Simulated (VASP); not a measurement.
Input of a VASP 6.6.1 run:

The input INCAR:

```
AGGAC = 0.0 ; ALGO = Fast
EDIFF = 1E-6 ; ENCUT = 400
GGA = MK ; ISIF = 2
ISMEAR = 0 ; ISYM = 0
LASPH = True ; LCHARG = False
LREAL = False ; LUSE_VDW = True
LWAVE = False ; NELM = 60
PARAM1 = 0.1234 ; PARAM2 = 1.0
PREC = Accurate ; SIGMA = 0.01
```

File KPOINTS:

```
k-points
0
Gamma
  1 1 1
```

The input POSCAR:

```
Br                                      
1.0
   12.4722938544      0.0000000000      0.0000000000
    0.0000000000     12.9722938544      0.0000000000
    0.0000000000      0.0000000000     13.4722938544
  Br            
     2
Selective dynamics
Direct
     0.5078502952000008    0.4603059263999967    0.5731981456000028   F   F   F
     0.4919773384325052    0.5483676664406775    0.4251855135840616   T   T   T
```

Potentials or basis: VASP PAW PBE potentials, release 64 (Br).

Launch:

```sh
$ cat potpaw_PBE.64/Br/POTCAR > POTCAR
$ mpirun -np 4 vasp_gam > vasp.out
```

Estimate the largest force.

0.063 eV/Å.

Predict the gap between the frontier levels.

2.18 eV.

Forces on the atoms (eV/Å):
```
Br   0.005 -0.032  0.054
Br  -0.005  0.032 -0.054
```

Caveat: the PAW data sets were made with another functional, which shifts forces and pressure a little.

Run time: the optB86b-vdW single point behind this (2 atoms in its input) took 4.3 min on 4 MPI ranks of Intel Xeon 6975P-C (Granite Rapids). The host was shared with other jobs.
